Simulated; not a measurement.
Structure relaxation of NaTe₃As

Level of theory: DFT PBE, scalar-relativistic, plane waves, PAW. Cutoff 420 eV, Γ-centred k mesh, Gaussian smearing, no spin polarisation in the final step.

A relaxed cell is given with its space group left out.

```
CELL_PARAMETERS angstrom
5.55680 0.00000 0.00000
0.00000 5.55680 0.00000
0.00000 0.00000 5.55680
ATOMIC_POSITIONS crystal
Na 0.00000 0.00000 0.00000
Te 0.00000 0.50000 0.50000
Te 0.50000 0.00000 0.50000
Te 0.50000 0.50000 0.00000
As 0.50000 0.50000 0.50000
```

Formation energies are uncorrected and refer to the elements' standard structures at the same level.

Q: What space group does it have?

A: Pm-3m (No. 221). Conventional cell: a = 5.557 Å. Around Na lie 12 Te at 3.93 Å; Te is coordinated by 2 As at 2.78 Å; As has 6 Te at 2.78 Å.

Q: What is its formation energy per atom?

A: 0.05 eV/atom.

Q: Is it a metal?

A: Yes, bands cross the Fermi level on the 8×8×8 mesh.

The final run used a 8×8×8 mesh on its 5-atom cell and 0.10 eV smearing. For metals, differences of a few meV/atom aren't resolved. Spin–orbit coupling is left out. The cell came from a trial start, so NaTe₃As may not exist in this structure.

Cost: 3 runs of about 1.1 core-minutes in all, on Arm Neoverse V2 (shared hosts).